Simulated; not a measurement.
The cell is an ordered 8-atom cell of Ga₃BSb₄ on the zincblende lattice (P-4m2); cell and atoms were relaxed with r2SCAN. Space group P-4m2 (No. 115), tetragonal; a = 4.165 Å, c = 11.954 Å in the conventional setting, 25.92 Å³ an atom. B has 4 Sb at 2.42 Å; Sb has 2 B at 2.42 Å and 2 Ga at 2.62 Å; Ga has 4 Sb at 2.61–2.62 Å; Sb has 4 Ga at 2.61–2.62 Å; Ga has 4 Sb at 2.62 Å.

3 runs of a PAW code on this cell differ in the functional (and in the settings that go with it). Levels are in eV from each run's valence top; v1 is the last filled band, c1 the first empty one.

Run A, mean stress 0.0 GPa (compression positive):
```tsv
point	v5	v3	v1	c1	c2	c3
Γ	-1.66	-0.21	0.00	0.11	0.61	1.14
X	-1.55	-1.25	-1.10	0.24	0.80	1.86
M	-3.75	-3.09	-2.98	0.64	1.03	1.27
Z	-2.03	-1.01	-0.57	0.44	0.58	1.74
R	-2.54	-1.23	-1.12	0.79	1.80	1.97
A	-3.59	-3.38	-3.31	1.69	1.71	2.02
```

Run B, mean stress 0.0 GPa (compression positive):
```tsv
point	v5	v3	v1	c1	c2	c3
Γ	-1.70	-0.18	0.00	0.51	1.01	1.52
X	-1.57	-1.29	-1.13	0.64	1.17	2.30
M	-3.89	-3.19	-3.08	0.96	1.36	1.57
Z	-2.01	-1.03	-0.56	0.79	0.97	2.12
R	-2.62	-1.27	-1.14	1.24	2.18	2.37
A	-3.72	-3.49	-3.41	2.07	2.08	2.39
```

Run C, mean stress +1.9 GPa (compression positive):
```tsv
point	v5	v3	v1	c1	c2	c3
Γ	-1.58	-0.21	0.00	0.00	0.45	0.80
X	-1.47	-1.18	-1.04	0.06	0.50	1.59
M	-3.60	-2.95	-2.84	0.43	0.84	1.05
Z	-2.10	-0.97	-0.54	0.31	0.42	1.50
R	-2.43	-1.16	-1.06	0.64	1.50	1.68
A	-3.44	-3.23	-3.17	1.46	1.48	1.80
```

Problem. Match the runs to PBE, r2SCAN, HSE06.

Solution. A is r2SCAN, B is HSE06, C is PBE. In order of the gap: PBE 0, r2SCAN 0.11, HSE06 0.51 eV.

The cell comes from a prototype generator: it can be a known phase or a hypothetical one. Spin polarisation is off.

No spin-orbit coupling is included; it can move band edges with weight on the heavy atoms by tenths of an eV.

The stress of a hybrid is loosely converged in these runs.

Gaps or overlaps of about a tenth of an eV are at the limit of these meshes: between the points read a gap can be smaller or closed.

The meshes of the hybrids are coarse, so their gaps aren't converged to the digits shown.

Wall times with 8 atoms in the input: r2SCAN single point, 13 s; PBE band structure, 16 s; PBE relaxation, 37 s; r2SCAN relaxation, 61 s; HSE06 single point, 2.2 min. They ran on 4 threads of Intel Xeon Platinum 8488C (Sapphire Rapids). Launch command: `dft run input.yaml --threads 4 --pin off --max-ram 6451MiB --backend cpu --events-out ev --progress --plain --runs-dir out`. Each time covers all that its run computed. The hosts were shared, so the times are rough. The program was a development build.
